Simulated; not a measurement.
## Calculated with an electronic-structure code: MnO, relaxation

The command:

```bash
dft run input.yaml --threads 2 --pin off --max-ram 4096MiB --backend cpu --events-out ev --progress --plain --runs-dir out
```

input.yaml:

```yaml
crystal:
  lattice:
    - [4.51597763, 2.25798882, 2.25798882]
    - [2.25798882, 4.51597763, 2.25798882]
    - [2.25798882, 2.25798882, 4.51597763]
  atoms:
    - { symbol: Mn, position: [0.0, 0.0, 0.0], spin: 5.0 }
    - { symbol: Mn, position: [0.5, 0.5, 0.5], spin: -5.0 }
    - { symbol: O, position: [0.25, 0.25, 0.25] }
    - { symbol: O, position: [0.75, 0.75, 0.75] }
kpoints:
  mp_grid: { grid: [7, 7, 7], shift: [0, 0, 0] }
magnetization:
  spin_polarized: true
scf:
  occupations: { method: fermi_dirac }
  lower_state_search: "off"
hamiltonian:
  pseudopotentials: { kind: paw }
  xc: r2scan
  hubbard:
    projectors: all-electron-ortho-atomic
    sites: [{ species: Mn, l: d, u_eff: 3.1 }]
basis:
  ecutwfc: 500
  fft_grid_basis: typed
relax:
  max_steps: 80
  cell: { p_target: 20.0 }
output:
  forces: true
  stress: true
  eigenvalues: true
  bader: true
  populations: true
  elf: true
  write_potential: true
  volumetric_format: npy
  dos:
    e_range: [-12, 8]
    de: 0.05
    projected: { site_lists: { Mn: [Mn], O: [O] } }
  write_density: true
checkpoint:
  read: saved_state
```

Origin of the cell: a known structure type with other elements, at an estimated volume, so it need not be a known compound.

The smearing width isn't typed, so it takes its default of 0.1 eV.

The saved state is a converged single point of the same cell, with its larger moments on Mn1 up, Mn2 down.

Steps («new basis» is an SCF on plane waves selected anew at the same cell):

```csv
step,ΔH (meV/atom),max force component (eV/Å),P (GPa),volume (Å³),SCF iterations,step was
1,0.0,0.000,-5.24,46.05,7,accepted
2,-132.2,0.000,17.28,40.58,8,accepted
3,-133.9,0.000,20.61,39.98,6,accepted
4,-133.9,0.000,19.98,40.09,5,accepted
5,-132.3,0.000,19.97,40.09,9,new basis
```

Step 1, with forces in eV/Å:

```xyz
4
Lattice="4.516 2.258 2.258 2.258 4.516 2.258 2.258 2.258 4.516" Properties=species:S:1:pos:R:3:forces:R:3 pbc="T T T" step=1
Mn    0.000    0.000    0.000    0.000    0.000    0.000
Mn    4.516    4.516    4.516    0.000    0.000    0.000
O     2.258    2.258    2.258    0.000    0.000    0.000
O     6.774    6.774    6.774    0.000    0.000    0.000
```

Step 2, with forces in eV/Å:

```xyz
4
Lattice="4.311 2.137 2.137 2.137 4.311 2.137 2.137 2.137 4.311" Properties=species:S:1:pos:R:3:forces:R:3 pbc="T T T" step=2
Mn    0.000    0.000    0.000    0.000    0.000    0.000
Mn    4.292    4.292    4.292    0.000    0.000    0.000
O     2.146    2.146    2.146    0.000    0.000    0.000
O     6.438    6.438    6.438    0.000    0.000    0.000
```

Step 3, with forces in eV/Å:

```xyz
4
Lattice="4.272 2.099 2.099 2.099 4.272 2.099 2.099 2.099 4.272" Properties=species:S:1:pos:R:3:forces:R:3 pbc="T T T" step=3
Mn    0.000    0.000    0.000    0.000    0.000    0.000
Mn    4.235    4.235    4.235    0.000    0.000    0.000
O     2.117    2.117    2.117    0.000    0.000    0.000
O     6.352    6.352    6.352    0.000    0.000    0.000
```

Step 5, with forces in eV/Å:

```xyz
4
Lattice="4.276 2.102 2.102 2.102 4.276 2.102 2.102 2.102 4.276" Properties=species:S:1:pos:R:3:forces:R:3 pbc="T T T" step=5
Mn    0.000    0.000    0.000    0.000    0.000    0.000
Mn    4.240    4.240    4.240    0.000    0.000    0.000
O     2.120    2.120    2.120    0.000    0.000    0.000
O     6.359    6.359    6.359    0.000    0.000    0.000
```

```
Enthalpy lowered by                                     : 132.3 meV/atom
Volume change                                           : -12.94 %
Final pressure                                          : 19.97 GPa
Relaxation steps listed                                 : 5
Site moments at the end (small spheres, which read low) : Mn1 +4.2, Mn2 -4.2 μB
Total moment                                            : 0.00 μB
```

Caveats: the magnetic state was chosen at the start cell and may not be the lowest after relaxing; the relaxation held the start's symmetry, so the end may be a saddle point.

Time: 85 s of wall time on 2 CPU thread(s) of a shared host, from a saved density.
